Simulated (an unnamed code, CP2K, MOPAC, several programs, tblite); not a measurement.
Energy against volume for BaH2 in the rutile structure, at fixed shape and fractional coordinates, computed by several methods (PBE and r2SCAN, where shown, with plane waves in the unnamed code); the cell shown is that of r2SCAN. With free coordinates or axes held, a curve is too stiff, and on another method's shape its minimum isn't the method's own volume. Space group P4_2/mnm (No. 136), tetragonal; a = 5.875 Å, c = 4.379 Å in the conventional setting, 25.19 Å³ an atom. Ba has 6 H at 2.63–2.67 Å; H has 3 Ba at 2.63–2.67 Å. Note: simulated data, non-magnetic, for a generated structure that need not be the stable one. Energies count from each curve's lowest point; fits are third-order Birch-Murnaghan.

```
Ba H
1.0
     5.87540    0.00000    0.00000
     0.00000    5.87540    0.00000
     0.00000    0.00000    4.37873
Ba H
2 4
Direct
  0.00000 0.00000 0.00000
  0.50000 0.50000 0.50000
  0.31697 0.31697 0.00000
  0.18303 0.81697 0.50000
  0.81697 0.18303 0.50000
  0.68303 0.68303 0.00000
```

Question: PBE/DZVP (CP2K), on the shape of the cell shown, gives
```
V (Å³/atom)  E (meV/atom)
     22.169         16.23
     23.681          0.00
     25.192          2.35
     26.704         18.63
     28.216         45.36
```
What equilibrium volume and bulk modulus follow?

Answer: V₀ = 24.20 Å³ an atom and B₀ = 28 GPa.

Question: PBE/SZV (CP2K), on the shape of the cell shown, gives
```csv
V (Å³/atom),E (meV/atom)
22.169,95.82
23.681,41.81
25.192,12.00
26.704,0.00
28.216,1.15
```
What equilibrium volume and bulk modulus follow?

Answer: V₀ = 27.29 Å³ an atom and B₀ = 22 GPa.

PBE, on the shape of its own relaxed cell:
```
V (Å³/atom)  E (meV/atom)
     23.748          6.85
     24.506          1.61
     25.264          0.00
     26.022          1.54
     26.780          5.82
```
V₀ = 25.25 Å³ an atom and B₀ = 22 GPa.

GFN2-xTB (tblite), on the shape of the cell shown, as a cluster of 48 atoms at the zone centre:
```
V (Å³/atom)  E (meV/atom)
     22.169          0.00
     23.681         21.17
     25.192         40.18
     26.704         36.94
     28.216         52.94
```
The points scatter about a smooth fit, so no fit is quoted.

PM7 (MOPAC), on the shape of the cell shown, as a cluster of 48 atoms at the zone centre:

| V (Å³/atom) | E (meV/atom) |
| --- | --- |
| 22.169 | 0.00 |
| 23.681 | 169.45 |
| 25.192 | 349.68 |
| 26.704 | 533.96 |
| 28.216 | 709.56 |

The lowest point is an end point, so the minimum isn't bracketed.

Wall times: PBE single point in the unnamed code (5 runs, 6 atoms), 2.1 to 2.5 s each on 2 threads. They ran on Arm Neoverse V2. Each time covers all that its run computed. The hosts were shared, and the unnamed code was a development build.
